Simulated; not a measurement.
What DFT gives for LiCuI4

```yaml
crystal:
  lattice:
    - [0.00000, 6.09106, 0.00000]
    - [6.09106, 0.00000, 0.00000]
    - [3.04553, 3.04553, -5.71888]
  atoms:
    - { symbol: I, position: [0.63705, 0.62495, 0.24778] }
    - { symbol: I, position: [0.37505, 0.88483, 0.75222] }
    - { symbol: I, position: [0.11517, 0.12727, 0.24778] }
    - { symbol: I, position: [0.87273, 0.36295, 0.75222] }
    - { symbol: Li, position: [0.75000, 0.25000, 0.50000] }
    - { symbol: Cu, position: [0.50000, 0.50000, 0.00000] }
```

Level: PBE, no spin polarisation; 420 eV; 6×6×6 Γ-centred mesh; fermi-dirac occupations (width 0.0425 eV); the program, fixed geometry.

Problem. Metal or insulator?

Solution. It is a metal, with about 8.7 states/eV a cell as the mean within 0.25 eV of the Fermi level, mostly I p (81 %) and Cu d (18 %).

Problem. Where is the largest force?

Solution. The largest is on I1 (and as large on other atoms): 0.68 eV/Å, components (0.18, -0.53, 0.39). It makes 158° with the line to a nearest neighbour, Li5 at 2.55 Å, pointing away from it.

Problem. What do density and ELF say about some of the short contacts?

Solution. I–Li at 2.55 Å: least valence density 0.15 e/Å³ and ELF 0.05 there. I–Cu at 2.61 Å: least valence density 0.38 e/Å³ and ELF 0.34 there. Both are smooth PAW fields, read partly inside the augmentation spheres.

Problem. Is the cell too large or too small?

Solution. The pressure is 0.4 GPa (compression positive), so with the atoms held at these fractions the cell is close to zero pressure.

Origin: a known structure type with other elements, at an estimated volume, so it need not be a known compound. Caveats: many states at the Fermi level without spin polarisation, so a magnetic state may lie lower.

Run time: the run behind this (6 atoms in its input) took 74 s (wall time) on one thread (processor not recorded). The program was a development build.
